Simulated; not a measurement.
input.yaml

```yaml
crystal:
  lattice:
    - [3.2269060027, 0.0, 0.0]
    - [-1.6134530014, 2.794582574, 0.0]
    - [0.0, 0.0, 5.0094253455]
  atoms:
    - { symbol: Sc, position: [0.3333333333, 0.6666666667, 0.25] }
    - { symbol: Sc, position: [0.6666666667, 0.3333333333, 0.75] }
hamiltonian:
  xc: lda
  pseudopotentials:
    kind: paw
    paw:
      Sc: "pseudopotentials/Sc.paw"
basis:
  ecutwfc: 420
  fft_grid_basis: typed
kpoints:
  mp_grid: { grid: [11, 11, 6], shift: [0, 0, 0] }
magnetization:
  spin_polarized: false
scf:
  occupations: { method: gaussian, width: 0.03 }
  lower_state_search: "off"
output:
  stress: true
  write_density: true
  write_potential: true
  elf: true
  volumetric_format: npy
```

Output

```
Warning: the record states the generating functional pbe (its physics header spells it `PBE`), which answers neither for hamiltonian.xc's functional nor for the lda family's — results may be inconsistent (PPs are generated against a specific XC)
Engine: dft, aarch64-unknown-linux-gnu
Pseudopotentials: kind: paw
Pseudopotential: Sc, paw, valence charge 11, recommended cutoff 420 eV (normal) 
Functional definition: SPW92
  exchange = slater_x
  correlation = pw_c
Crystal: 2 atoms, lattice volume = 45.174 Å³
Basis set: ecut = 420 eV, 905 PW (Γ)
Bands: 15, of which v1, the nominal top of the filled ones, is band 11 counted from 1 (10 counted from 0)
Symmetry: 24 space group operations
Space group: P63/mmc (ITA 194), of the structure as read, at distance tolerance 3.6e-5 Å
k-points: 64 of 726
Non-local potential: Sc, projectors of the file, l = 0: 3, l = 1: 2, l = 2: 3, l = 3: 1
PAW form: soft (Blöchl's): semilocal exchange-correlation on the pseudo side does not see the compensation charge
PAW frozen core: Sc, regenerated for the run's functional, and the local potential with it (the file was generated under x = pbe(κ = 0.804, μ = 0.2195149727645171), c = pbe(β = 0.06672455060314922))
PAW one-centre angular grid: Sc, 590 points (default); XC on 64 Gauss nodes
Initial density: superposition of atomic densities (neutral atoms: chi_scale 0, normalization atom), corrected by the library's trained network
Initial wavefunctions: pseudopotential atomic-orbital guess
Functional: x = slater, c = lda
SCF iter   1: F=—  HF=-4178.032661 eV  |F-HF|=—  |Δ(HF+E_count)|=         —  Δρ=5.14e-3  dr2=6.61e-3  ethr=1.77e-3  ⟨swp⟩=4.1  Hψ=4059  notcnv=0
SCF iter   2: F=—  HF=-4178.031624 eV  |F-HF|=—  |Δ(HF+E_count)|=   1.04e-3  Δρ=2.86e-3  dr2=2.20e-3  ethr=3.00e-5  ⟨swp⟩=2.0  Hψ=1716  notcnv=0  defer=21
SCF iter   3: F=—  HF=-4178.031604 eV  |F-HF|=—  |Δ(HF+E_count)|=   2.06e-5  Δρ=3.46e-4  dr2=3.43e-5  ethr=9.99e-6  ⟨swp⟩=2.0  Hψ=1096  notcnv=0  defer=21
SCF iter   4: F=—  HF=-4178.031599 eV  |F-HF|=—  |Δ(HF+E_count)|=   5.03e-6  Δρ=4.03e-5  dr2=7.45e-7  ethr=1.56e-7  ⟨swp⟩=2.3  Hψ=1558  notcnv=0  defer=21
iter 5 did not close the SCF: its close was put off for the readings that it lacked (scf_convergence_deferred on its scf_iter line)
SCF iter   5: F=-4178.031598 eV  HF=-4178.031598 eV  |F-HF|=5.40e-9  |Δ(HF+E_count)|=   1.18e-7  Δρ=6.49e-6  dr2=1.19e-8  ethr=3.39e-9  ⟨swp⟩=2.3  Hψ=1556  notcnv=0  defer=21
SCF iter   6: F=-4178.031598 eV  HF=-4178.031598 eV  |F-HF|=5.64e-11  |Δ(HF+E_count)|=   7.18e-9  Δρ=6.96e-7  dr2=1.29e-10  ethr=5.39e-11  ⟨swp⟩=4.9  Hψ=4732  notcnv=0
SCF 1 converged in 6 iterations: F = -4178.031598 eV  dr2 = 1.29e-10
SCF converged after 6 iterations
Free energy (F): -4178.031598 eV
Harris-Foulkes:  -4178.031598 eV  (|F-HF|=5.64e-11)
Internal energy: -4178.030091 eV  (E = F + TS)
E sigma→0 (E₀):  -4178.030845 eV
Entropy (-TS):   -0.001508 eV (-0.754 meV/atom)
Fermi energy:    10.022713 eV
--- Per-component energies (eV) ---
  E_band       = -312.927872
  E_kinetic    = 522.789647
  E_local      = -1621.346801  (includes V_loc(G=0)·N_el)
  E_nonlocal   = 174.699671
  E_hartree    = 551.534995
  E_xc         = -206.385496
  E_vxc        = -257.295523  (∫ρ·V_xc dr)
  E_paw        = -1820.359493  (= ΣΔE_a)
  E_vpaw       = -234.844484  (= ΣTr[D̂ρ^β])
  E_aug_tail   = 0.000018  (compensation charges beyond the density's cutoff)
  E_ewald      = -1779.572479
  E_core_change = 0.609846  (= ΣΔE_core)
  E_smearing   = -0.001508  (= −TS)
  E_closure    = -0.000000  (closes the sum)
  Σ components = -4178.031598   (vs F -4178.031598, Δ=0.00e0)
--- Stress (GPa, compression-positive) ---
       -0.214366      -0.000000       0.000000
        0.000000      -0.214366       0.000000
        0.000000       0.000000      -0.353613
  P = ⅓ Tr σ = -0.2608 GPa (-2.608 kbar)
--- Band table (eV; the first three rows and the last of 64) ---
  k-point 0: bands = ["-38.6946", "-38.5856", "-17.8897", "-17.4211", "-17.4211", "-17.3294", "-17.3294", "-17.2848", "4.7798", "8.2445", "10.9501", "11.6406", "11.6406", "11.9626", "12.1510"]
  k-point 1: bands = ["-38.6874", "-38.5930", "-17.8509", "-17.4150", "-17.4150", "-17.3356", "-17.3356", "-17.3271", "4.9842", "8.0404", "10.7939", "11.5425", "11.5425", "11.8241", "12.0220"]
  k-point 2: bands = ["-38.6676", "-38.6131", "-17.7435", "-17.4413", "-17.3983", "-17.3983", "-17.3524", "-17.3524", "5.5676", "7.3709", "10.7378", "11.4612", "11.4645", "11.4645", "11.7587"]
  k-point 63: bands = ["-38.5858", "-38.5858", "-17.7742", "-17.7742", "-17.6082", "-17.6082", "-17.3870", "-17.3870", "9.3266", "9.3266", "10.0552", "10.0552", "10.3561", "10.3561", "12.5377"]
```

Command:

```sh
dft run input.yaml --threads 2 --pin off --max-ram 5120MiB --backend cpu --events-out ev --progress --plain --runs-dir out
```

On 2 threads of Arm Neoverse V2 (shared host) this took about 1.2 s of wall time and 2.2 s of CPU time, with 0.32 GiB at the peak.
